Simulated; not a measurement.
# BaCeO3 (perovskite): zero-pressure volume and bulk modulus with PBEsol + D3(BJ)

The task here is to estimate one member of a computed series from the others.

Computed with an electronic-structure code (DFT PBEsol + D3(BJ), scalar-relativistic, plane waves, PAW, unless a step's input says otherwise).

1 further run of the same task is left out (it didn't finish). Runs told in other sessions of the task aren't counted.

## The structure to begin with

Symmetry: Pm-3m, No. 221, cubic system. Conventional cell: a = 4.377 Å, b = 4.377 Å, c = 4.377 Å, α = 90.00°, β = 90.00°, γ = 90.00°. Ba (site symmetry m-3m) has 12 O at 3.10 Å in its first shell of neighbours. Around Ce (site symmetry m-3m) lie 6 O at 2.19 Å. O (site symmetry 4/mmm) is surrounded by 2 Ce at 2.19 Å and 4 Ba at 3.10 Å.

As a file:

```cif
data_structure
_symmetry_space_group_name_H-M 'P 1'
_symmetry_Int_Tables_number 1
_cell_length_a 4.3770
_cell_length_b 4.3770
_cell_length_c 4.3770
_cell_angle_alpha 90.000
_cell_angle_beta 90.000
_cell_angle_gamma 90.000
_cell_volume 83.86
loop_
_atom_site_label
_atom_site_type_symbol
_atom_site_fract_x
_atom_site_fract_y
_atom_site_fract_z
_atom_site_occupancy
Ba1 Ba 0.00000 0.00000 0.00000 1
Ce1 Ce 0.50000 0.50000 0.50000 1
O1 O 0.00000 0.50000 0.50000 1
O2 O 0.50000 0.50000 0.00000 1
O3 O 0.50000 0.00000 0.50000 1
```

An earlier run on this cell at PBE gave 7.89 GPa at 16.771 Å³/atom (6×6×6 mesh), mesh gap 2.39 eV. The cell is compressed at this level.

Set-up of the first run:

Contents of input.yaml:

```yaml
crystal:
  lattice:
    - [4.3769977271, 0.0, 0.0]
    - [0.0, 4.3769977271, 0.0]
    - [0.0, 0.0, 4.3769977271]
  atoms:
    - { symbol: Ba, position: [0.0, 0.0, 0.0] }
    - { symbol: Ce, position: [0.5, 0.5, 0.5] }
    - { symbol: O, position: [0.0, 0.5, 0.5] }
    - { symbol: O, position: [0.5, 0.5, 0.0] }
    - { symbol: O, position: [0.5, 0.0, 0.5] }
basis:
  ecutwfc: 420
  ecutrho_ratio: 4
kpoints:
  mp_grid: { grid: [6, 6, 6] }
hamiltonian:
  xc: pbesol
  dispersion: d3bj
scf:
  occupations: { method: gaussian, width: 0.05 }
output:
  forces: true
  stress: true
  eigenvalues: true
```

Command:

```
> dft run input.yaml --threads 8 --pin off --max-ram 12288MiB --backend cpu --events-out ev --progress --plain --runs-dir out
```

Among the steps run: At the given cell; Stepping to 16.862 Å³/atom; Volume × 0.98 of the new zero; Volume × 1.02 of the new zero; Volume × 0.96 of the new zero; Volume × 1.04 of the new zero.

One table of the session follows, with a row left open; its other results are not shown here.

It belongs to the step «Energy and pressure against volume». 

```
volume (Å³/atom)  energy (meV/atom)  pressure (GPa)
          16.187              12.06            5.80
          16.525                  ?               ?
          16.862               0.00            0.12
          17.199               2.27           -2.30
          17.536               9.53           -4.48
```

Estimate the missing values for volume (Å³/atom) = 16.525.

Worked estimate for «energy (meV/atom)». A straight line through the neighbours (16.187, 12.06) and (16.862, 0.00) gives 12.06 + (0.00 − 12.06) × (16.525 − 16.187) / (16.862 − 16.187) = 6.02; a parabola fitted to 3 rows on both sides gives 3.25.

**Answer.** energy (meV/atom): 3.02; pressure (GPa): 2.81. In «energy (meV/atom)» the line misses by +3.00 and the parabola by +0.23.

Cost: 7 of the runs behind this (inputs of 5 atoms) took 0.73 to 0.86 s of wall time each (median 0.78 s), on 8 threads of Arm Neoverse V1. Of these: PBE single point, 0.73 s. The hosts were shared, so the times are rough. The program was a development build.
